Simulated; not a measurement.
# CN on Nb(110), hollow start, 2x2 cell: work function, bands and core levels

Wanted: core-level shifts and unfolded surface bands for CN on Nb(110), hollow start, 2x2 cell.

Program: an electronic-structure code. Level of theory: DFT, PBE, plane-wave PAW, default files, scalar-relativistic. Results are calculated unless marked as measured.

Report form: the programs' logs are mostly left out.

**1. Set-up**

The cell holds 4 atoms: 4 Nb. Its edges and angles: a = 3.310 Å, b = 2.867 Å, c = 22.022 Å, α = 90.0°, β = 90.0°, γ = 54.7°. It derives from Nb. Vacuum lies along c.

Coordinates:

```cif
data_structure
_symmetry_space_group_name_H-M 'P 1'
_symmetry_Int_Tables_number 1
_cell_length_a 3.3100
_cell_length_b 2.8665
_cell_length_c 22.0216
_cell_angle_alpha 90.000
_cell_angle_beta 90.000
_cell_angle_gamma 54.736
_cell_volume 170.60
loop_
_atom_site_label
_atom_site_type_symbol
_atom_site_fract_x
_atom_site_fract_y
_atom_site_fract_z
_atom_site_occupancy
Nb1 Nb 0.00000 0.00000 0.65942 1
Nb2 Nb 0.50000 0.00000 0.55314 1
Nb3 Nb 0.00000 0.00000 0.44686 1
Nb4 Nb 0.50000 0.00000 0.34058 1
```

**2. The clean face**

The clean face is the reference for what the added atoms change.

File input.yaml:

```yaml
crystal:
  lattice:
    - [3.31, 0.0, 0.0]
    - [1.655, 2.3405234457, 0.0]
    - [0.0, 0.0, 22.0215703372]
  atoms:
    - { symbol: Nb, position: [0.0, 0.0, 0.659424833] }
    - { symbol: Nb, position: [0.5, 0.0, 0.553141611] }
    - { symbol: Nb, position: [0.0, 0.0, 0.446858389] }
    - { symbol: Nb, position: [0.5, 0.0, 0.340575167] }
kpoints:
  mp_grid: { grid: [16, 16, 1] }
scf:
  occupations: { method: fermi_dirac, width: 0.05 }
  n_extra_bands: 12
hamiltonian:
  xc: pbe
  pseudopotentials: { kind: paw }
output:
  forces: true
  write_potential: true
  volumetric_format: []
  dos:
    projected: true
    de: 0.05
    e_range: [-30, 12]
    method: { smearing: { sigma: 0.1, scheme: gaussian } }
efield:
  axis: 3
  dipole_correction: true
relax:
  f_tol: 0.03
  max_steps: 50
  constraints: [{ sites: [2, 3] }]
```

Command:

```bash
> dft run input.yaml --threads 8 --pin off --max-ram 20480MiB --backend cpu --events-out ev --progress --plain --runs-dir out
```

The job ended after 18 s (8 threads of Arm Neoverse V1, shared host; peak memory 0.86 GiB; 2.4 min of CPU time).

The steps of the relaxation:

```csv
step,energy less that of the first step (eV),largest force component (eV/Å)
1,0.0000,0.4081
2,-0.0008,0.5159
3,-0.0245,0.0189
4,-0.0245,0.0187
```

Forces are held to the 4 operations that the run works with; a distortion that breaks them can't arise in this run.

The atoms that moved most (Å):

```csv
atom,dx,dy,dz,length
Nb1,0.000,0.000,-0.101,0.101
Nb2,0.000,0.000,0.012,0.012
```

This step gave:

| Quantity | Value |
| --- | --- |
| free energy | -18207.1281 eV |
| energy at zero smearing | -18207.1062 eV |
| smearing term TS | 0.04368 eV |
| Fermi energy | 5.103 eV |
| symmetry operations | 4 |
| zero of energy | Fermi level |
| share of occupied states in no projected shell | 0.0074 of the occupied states in the window |
| DOS at the Fermi level | 5.204 states/eV/cell |
| work function, upper face | 4.479 eV |
| work function, lower face | 4.537 eV |

Simulated valence spectra by photon energy, shown to 13 eV, since a deeper line would dwarf them at some energies; the 100 % can be that line's tail at the edge; this run's widths, added to any smearing of the DOS itself: Gaussian 0.35 eV, Lorentzian 0.05 eV. Table of intensity by binding energy, zero at the Fermi level; values in % of the maximum within 13 eV:

```csv
binding energy (eV),21.2 eV,60 eV,1486.7 eV,8047.8 eV
-1.0,0.491,0.507,0.508,0.577
-0.5,1.31,1.35,1.35,1.52
0.0,36.9,38.1,38.1,43.3
0.5,82.5,85.9,85.2,99.2
1.0,80.7,82.2,81.5,75.5
1.5,93.9,94.3,93.6,77.9
2.0,47.2,47.9,48.1,48.8
2.5,66.6,68.6,69.8,91.1
3.0,47.3,49.7,51.3,85.2
3.5,24.0,26.3,28.2,67.5
4.0,2.37,3.74,5.15,31.5
4.5,0.817,1.77,2.81,21.8
5.0,0.319,0.858,1.51,12.8
5.5,0.186,0.481,0.836,7.03
6.0,0.120,0.138,0.157,0.468
6.5,0.0924,0.101,0.110,0.237
7.0,0.0739,0.0805,0.0869,0.172
7.5,0.0607,0.0661,0.0715,0.136
8.0,0.0508,0.0555,0.0604,0.114
8.5,0.0432,0.0475,0.0521,0.0980
9.0,0.0372,0.0412,0.0457,0.0868
9.5,0.0324,0.0362,0.0407,0.0786
10.0,0.0285,0.0322,0.0367,0.0724
10.5,0.0253,0.0289,0.0335,0.0679
11.0,0.0226,0.0262,0.0309,0.0645
11.5,-,0.0239,0.0288,0.0621
12.0,-,0.0220,0.0271,0.0604
12.5,-,0.0205,0.0258,0.0594
```

Maxima picked by a test of local sharpness, so broad peaks and shoulders can be missing; peaks within 0.45 eV of a curve's cut are left out. Valence peaks, by row:

```csv
photon energy (eV),binding energy (eV),height (% of the maximum within 13 eV),main shell,its share (%)
21.2,2.55,66.86,Nb 4d,99.84
21.2,1.4,100,Nb 4d,99.95
21.2,0.5,82.71,Nb 4d,99.85
60,2.55,69.18,Nb 4d,97.02
60,1.4,100,Nb 4d,99.56
60,0.5,86.19,Nb 4d,97.83
1487,2.55,70.21,Nb 4d,93.86
1487,1.4,100,Nb 4d,99.02
1487,0.5,85.5,Nb 4d,95.49
8048,3.25,86.84,Nb 5s,64.76
8048,2.65,95.12,Nb 4d,50.62
8048,1.35,83.83,Nb 4d,88.85
8048,0.45,100,Nb 4d,61.65
```

From the Fermi level. The planar mean, electrostatic potential by z:

```csv
z (Å),"planar mean, electrostatic potential (eV)"
0.0,4.51
0.5,4.52
1.0,4.53
1.5,4.54
2.0,4.54
2.5,4.54
3.0,4.54
3.5,4.53
4.0,4.51
4.5,4.47
5.0,4.31
5.5,3.84
6.0,2.46
6.5,-1.64
7.0,-13.3
7.5,-21.6
8.0,-12.9
8.5,-1.81
9.0,-4.12
9.5,-17.0
10.0,-20.4
10.5,-8.39
11.0,-1.02
11.5,-7.48
12.0,-19.8
12.5,-17.8
13.0,-5.12
13.5,-3.20
14.0,-15.1
14.5,-21.4
15.0,-11.1
15.5,-0.662
16.0,2.75
16.5,3.90
17.0,4.29
17.5,4.42
18.0,4.46
18.5,4.47
19.0,4.48
19.5,4.48
20.0,4.48
20.5,4.48
21.0,4.48
21.5,4.49
```

Recipe: projected DOS times atomic cross section and asymmetry factor (unpolarised light, 90° from the beam), occupied states only, Fermi edge at 77 K, a Lorentzian width of 0.05 eV growing by 0 eV per eV of binding energy, and a resolution of 0.35 eV. Each atom is damped by exp[−depth/(λ cos θ)], θ = 30° from the normal, λ from the universal curve. Curves are cut 10 eV under the photon energy, above any shell that the free atom's threshold puts out of reach, or at the lower edge of the window: 11.2 eV at 21.2 eV, 30 eV at 60 eV, 30 eV at 1486.7 eV and 30 eV at 8047.8 eV. Matrix elements of the solid and inelastic losses aren't modelled, nor non-dipole terms, which matter above 3 keV.

How the area divides among the shells (%):

```csv
shell,21.2 eV,60 eV,1486.7 eV,8047.8 eV
Nb 5s,0.1,2.1,3.0,11.8
Nb 4p,0.0,25.4,46.6,73.7
Nb 4d,99.8,72.5,50.2,14.3
```

The window's lower edge cuts through Nb 4p, so the shares at energies that reach it are artefacts of the cut.

At the Fermi level the DOS is 5.20 states/eV a cell, and on the broadened curves Nb 4d holds 85 % of the total there.

**3. Relaxation**

System of this step: Nb16CN. The cell holds 18 atoms: 1 N, 1 C and 16 Nb. Cell: a = 6.620 Å, b = 5.733 Å, c = 24.352 Å, α = 90.0°, β = 90.0°, γ = 54.7°. It derives from Nb. How the cell was made: adsorbate; added: CN; site: hollow; coverage 0.25 monolayer; cell: 2x2; on one face. Regions: ad, 2 atoms (1 N and 1 C); L1, 4 atoms (4 Nb); L2, 4 atoms (4 Nb); L3, 4 atoms (4 Nb); rest, 4 atoms (4 Nb). Vacuum lies along c.

The cut or typed positions aren't at rest, and spectra shift with geometry, so the relaxation comes first. 8 atoms are held to stand for the bulk. A dipole correction cancels the field between unlike faces.

File input.yaml:

```yaml
crystal:
  lattice:
    - [6.62, 0.0, 0.0]
    - [3.31, 4.6810468915, 0.0]
    - [0.0, 0.0, 24.3515703372]
  atoms:
    - { symbol: "N", position: [0.187656375, 0.125, 0.692011649] }
    - { symbol: C, position: [0.188232348, 0.125, 0.643554815] }
    - { symbol: Nb, position: [0.0, 0.0, 0.596329934] }
    - { symbol: Nb, position: [0.5, 0.0, 0.596329934] }
    - { symbol: Nb, position: [0.0, 0.5, 0.596329934] }
    - { symbol: Nb, position: [0.5, 0.5, 0.596329934] }
    - { symbol: Nb, position: [0.75, 0.5, 0.500216073] }
    - { symbol: Nb, position: [0.25, 0.5, 0.500216073] }
    - { symbol: Nb, position: [0.75, 0.0, 0.500216073] }
    - { symbol: Nb, position: [0.25, 0.0, 0.500216073] }
    - { symbol: Nb, position: [0.0, 0.0, 0.404102212] }
    - { symbol: Nb, position: [0.5, 0.0, 0.404102212] }
    - { symbol: Nb, position: [0.0, 0.5, 0.404102212] }
    - { symbol: Nb, position: [0.5, 0.5, 0.404102212] }
    - { symbol: Nb, position: [0.75, 0.5, 0.307988351] }
    - { symbol: Nb, position: [0.25, 0.5, 0.307988351] }
    - { symbol: Nb, position: [0.75, 0.0, 0.307988351] }
    - { symbol: Nb, position: [0.25, 0.0, 0.307988351] }
kpoints:
  mp_grid: { grid: [6, 6, 1] }
scf:
  occupations: { method: fermi_dirac, width: 0.05 }
  n_extra_bands: 14
hamiltonian:
  xc: pbe
  pseudopotentials: { kind: paw }
output:
  forces: true
  write_potential: true
  volumetric_format: []
efield:
  axis: 3
  dipole_correction: true
relax:
  f_tol: 0.03
  max_steps: 45
  constraints: [{ sites: [10, 11, 12, 13, 14, 15, 16, 17] }]
```

The job ended after 11 min (8 threads; peak memory 4.1 GiB; 87 min of CPU time).

This run has no spin polarisation although its electron count is odd.

Relaxation path:

```csv
step,energy less that of the first step (eV),largest force component (eV/Å)
1,0.0000,3.2991
2,-0.6294,2.0122
3,-0.8017,1.5959
4,-0.8813,0.7294
5,-0.8948,0.7378
6,-0.9489,1.6289
7,-1.0170,2.3771
8,-1.1744,1.2864
9,-1.2527,0.4713
10,-1.2815,0.3382
11,-1.3483,0.3638
12,-1.4370,0.9153
13,-1.5194,1.3745
14,-1.5788,1.6154
15,-1.6573,0.8552
16,-1.6633,0.4760
17,-1.7018,0.2395
18,-1.6754,0.2412
19,-1.7111,0.0574
20,-1.7082,0.2300
21,-1.7133,0.0198
```

Relaxation steps 18, 20 were tried and not accepted.

The atoms that moved most (Å):

```csv
atom,dx,dy,dz,length
N1,-0.818,0.255,-0.603,1.048
C2,0.240,-0.262,0.147,0.384
Nb4,0.114,-0.044,-0.077,0.145
Nb3,-0.134,0.009,0.012,0.135
Nb6,-0.035,0.076,-0.100,0.130
Nb9,0.016,0.000,-0.078,0.080
Nb5,-0.004,-0.066,0.044,0.079
Nb7,-0.018,-0.006,0.014,0.024
```

Numbers from this step:

```yaml
free_energy: -73464.3872 eV
energy_at_zero_smearing: -73464.3059 eV
smearing_term_ts: 0.1628 eV
fermi_energy: 4.236 eV
symmetry_operations: 1
work_function_upper_face: 5.075 eV
work_function_lower_face: 4.533 eV
```

The relaxation ends 95 meV an atom lower, with a largest force component of 0.020 eV/Å on the free atoms. Between step 2 and this run (18 atoms) the value for the work function, upper face moves from 4.48 eV to 5.08 eV (+13 %).

**4. Bands by layer**

This is the main run. States are solved along the surface zone's path and weighed by where they lie along the normal, since photoemission sees the top layers. The cell holds 4 small cells, so the bands are unfolded.

File input.yaml:

```yaml
crystal:
  lattice:
    - [6.62, 0.0, 0.0]
    - [3.31, 4.6810468915, 0.0]
    - [0.0, 0.0, 24.3515703372]
  atoms:
    - { symbol: "N", position: [0.0368409054, 0.1795755518, 0.6672593766] }
    - { symbol: C, position: [0.2524183249, 0.068991079, 0.6496045776] }
    - { symbol: Nb, position: [-0.021223715, 0.001883992, 0.5968344548] }
    - { symbol: Nb, position: [0.5219628416, -0.0094102008, 0.5931486424] }
    - { symbol: Nb, position: [0.0065101826, 0.4859098212, 0.5981342702] }
    - { symbol: Nb, position: [0.4866433458, 0.5162145, 0.5922200392] }
    - { symbol: Nb, position: [0.7479397485, 0.4987172071, 0.5008107254] }
    - { symbol: Nb, position: [0.2502121969, 0.5001079602, 0.5008196406] }
    - { symbol: Nb, position: [0.7525185625, -9.34218e-05, 0.4970053481] }
    - { symbol: Nb, position: [0.2484014237, 0.0012453011, 0.5005788132] }
    - { symbol: Nb, position: [0.0, 0.0, 0.404102212] }
    - { symbol: Nb, position: [0.5, 0.0, 0.404102212] }
    - { symbol: Nb, position: [0.0, 0.5, 0.404102212] }
    - { symbol: Nb, position: [0.5, 0.5, 0.404102212] }
    - { symbol: Nb, position: [0.75, 0.5, 0.307988351] }
    - { symbol: Nb, position: [0.25, 0.5, 0.307988351] }
    - { symbol: Nb, position: [0.75, 0.0, 0.307988351] }
    - { symbol: Nb, position: [0.25, 0.0, 0.307988351] }
kpoints:
  mp_grid: { grid: [8, 8, 1] }
scf:
  occupations: { method: fermi_dirac, width: 0.05 }
  n_extra_bands: 20
hamiltonian:
  xc: pbe
  pseudopotentials: { kind: paw }
output:
  forces: true
  write_potential: true
  volumetric_format: []
  dos:
    projected:
      site_lists:
        adsorbate: [0, 1]
        layer_1: [2, 3, 4, 5]
        layer_2: [6, 7, 8, 9]
        layer_3: [10, 11, 12, 13]
        other_layers: [14, 15, 16, 17]
    de: 0.05
    e_range: [-30, 12]
    method: { smearing: { sigma: 0.15, scheme: gaussian } }
  eigenstates:
    kpoints:
      - [0.0, 0.0, 0.0]
      - [-0.125, 0.0, 0.0]
      - [-0.25, 0.0, 0.0]
      - [-0.375, 0.0, 0.0]
      - [0.5, 0.0, 0.0]
      - [0.375, 0.0, 0.0]
      # [... 26 more points ...]
      - [-0.14285714, 0.14285714, 0.0]
      - [-0.07142857, 0.07142857, 0.0]
    e_range: [-8.0, 4.0]
    unfold:
      supercell_matrix: [[2, 0, 0], [0, 2, 0], [0, 0, 1]]
      layers:
        axis: 3
        edges: [0.143728, 0.428221, 0.428321, 0.568858, 0.568958, 0.831518]
efield:
  axis: 3
  dipole_correction: true
```

Run time: 3.6 min. Hardware: 8 threads; peak memory 6 GiB; 28 min of CPU time.

Numbers from this step:

* free energy: -73464.3514 eV
* energy at zero smearing: -73464.2638 eV
* smearing term TS: 0.1752 eV
* Fermi energy: 4.247 eV
* share of occupied states in no projected shell: 0.008 of the occupied states in the window
* DOS at the Fermi level: 21.31 states/eV/cell
* work function, upper face: 5.067 eV
* work function, lower face: 4.537 eV

A(k,E), total over k along the path and E. Zero: Fermi level.

Ten even steps from '0' (0.02 eV⁻¹) to '9' (6.79 eV⁻¹), each cell a mean:
```
220212235532121121223433311232
121132225421112023222321121221
121134455531112014446211344222
324235689422232323666433422333
124765568311113566557954223431
014764344432111575433563235521
246533332333224643333455445332
874333310211376333331146655567
111100000321121110000133566432
333310002453223320000235665433
332220013344433232001333310333
443222132147645323113210000034
112122321101311211332110000001
000112211000000011221100000000
000121111000000011111100000000
000011110000000002112000000000
000001210000000000220000000000
000110011110000111001111111100
000000100000000000010000000000
000000000000000000000000000000
000000000000000000000000000000
000000000000000000000000000000
```
Columns: k along the path (Å⁻¹) from 0 to 5.89 (not evenly spaced); rows upwards: E (eV) from -7.7 to 1.61.

A(k,E), top over k along the path and E. Zero: Fermi level.

Ten even steps from '_' (0.01 eV⁻¹) to '@' (1.23 eV⁻¹), each cell a mean:
```
==--..::::----++++##==--::--....::::----**%%==--==--::--==--
::--::--==----==%%++------::--..::==------====----==--==--::
..------====--****##==--..::--....==--==**==::::++++++----::
----++====++++##@@====--::--::==--==++++****==++**======----
::--++%%##******@@++--::::::--++##**++**##@@**++--==++++--::
..::==++++====++++**--::::::::++++++======++##++::==**++--::
--==++====++++==--==--::::--==++==++++++++++####******++==::
**++========--::::--::..::============--::--++****====++====
....::::........::--==::..::::::::::......::==--==++====--::
++++++==::......--====++====++++==::......==--==++++==--**++
--------==::..::------==++**++====--....----::::::....::--**
::::::..::==--==::__::==------::..--======..__________..::--
..______..::--..______..::..........----..________________..
__________........____......________......________________..
....::------::--==----::....::----------------::::::::::....
........::::--::..__..............::::::::..____________....
..................::..::::::........................::::::::
----==++++----==****++======++****++----==++++++****++++====
::....__..--==::..____..::::..____..--==::______________..::
____________________________________________________________
____________________________________________________________
____________________________________________________________
```
Columns: k along the path (Å⁻¹) from 0 to 5.89 (not evenly spaced); rows upwards: E (eV) from -7.7 to 1.61.

A(k,E), middle over k along the path and E. Zero: Fermi level.

Values in eV⁻¹, 12 rows by 16 columns, each cell a mean:
```
0.32 0.19 0.47 0.54 0.95 0.59 0.35 0.28 0.23 0.54 0.51 0.54 0.40 0.35 0.37 0.34
0.58 0.31 0.92 1.48 1.32 0.61 0.43 0.61 0.30 1.03 1.46 0.70 0.49 0.32 0.36 0.66
0.51 1.16 1.34 1.03 1.42 0.50 0.43 0.58 1.26 1.27 1.11 1.62 0.78 0.61 0.82 0.55
0.84 1.35 0.73 0.50 0.63 0.79 0.72 0.90 1.36 0.67 0.52 0.89 1.11 0.97 1.16 0.74
0.99 0.51 0.37 0.33 0.30 0.55 0.49 0.96 0.41 0.36 0.31 0.44 1.06 1.62 1.49 1.15
0.59 0.59 0.37 0.10 0.58 1.28 0.68 0.55 0.61 0.25 0.13 0.60 1.38 1.25 1.02 0.64
1.04 0.79 0.53 0.56 0.56 0.75 1.42 1.03 0.67 0.57 0.57 0.54 0.22 0.09 0.15 0.90
0.08 0.24 0.38 0.43 0.31 0.07 0.10 0.08 0.31 0.38 0.40 0.30 0.04 0.03 0.03 0.07
0.03 0.05 0.35 0.36 0.21 0.03 0.03 0.03 0.07 0.38 0.37 0.15 0.02 0.02 0.02 0.02
0.02 0.02 0.10 0.24 0.06 0.03 0.03 0.03 0.04 0.14 0.22 0.05 0.02 0.02 0.02 0.03
0.01 0.01 0.02 0.05 0.01 0.01 0.01 0.01 0.01 0.03 0.05 0.01 0.01 0.01 0.01 0.01
0.00 0.01 0.01 0.01 0.01 0.00 0.01 0.00 0.01 0.01 0.01 0.01 0.00 0.00 0.00 0.00
```
Columns: k along the path (Å⁻¹) from 0 to 5.89 (not evenly spaced); rows upwards: E (eV) from -7.7 to 1.61.

A(k,E), bottom over k along the path and E. Zero: Fermi level.

Ten even steps from '_' (0.00 eV⁻¹) to '@' (3.47 eV⁻¹), each cell a mean:
```
::::__--__....--++**--::..::....::__....::==--==--..__::--::
__..__..--::::::++==::......::__::--::::..==::....::..::::..
..::..__----==++++++--......::____----==++..__..--++++::::..
--::--..--++++##%%==::::::::::--..--++++++::::--++....--::::
__::--**++++****##::........::==**++++**##@@++++::::::==::__
__..--##**==--====--::....__..++##++==--==++**--..--++==..__
..--++==------::..::::::::..--++==--::----==++++--====----..
##**--::::::::..__::..__::##**::::::--::....==****++++++**##
......____________::::........______________::--==++**==::..
::::--::________..====::::::::--::________..::==++==------::
----::::::______::--======----::::..______--::::::..__::----
====--::::::__::::..--**++--==--..--....--::..__________::--
..__......----::....__..::..__......----::....____________..
______....::::....______________....::::....________________
________..__....________________....____..__________________
________........__________________........__________________
__________..::..____________________::::____________________
____________________________________________________________
____________________________________________________________
____________________________________________________________
____________________________________________________________
____________________________________________________________
```
Columns: k along the path (Å⁻¹) from 0 to 5.89 (not evenly spaced); rows upwards: E (eV) from -7.7 to 1.61.

(Part 1 of 3 ends here.)

[Logs are printed without paths, hosts, clocks, repeated set-up lines and the standing remarks that a program may print on its own settings, such as how far it seeks lower states.]

[Hosts, paths, dates, database ids (printed as entryN), source tags and the programs' standing remarks are cut or masked in the printed files.]

[Maps of the electrostatic potential energy from the program leave out the sawtooth potential of an applied field or a dipole correction, so their vacuum need not be flat; work functions include it.]
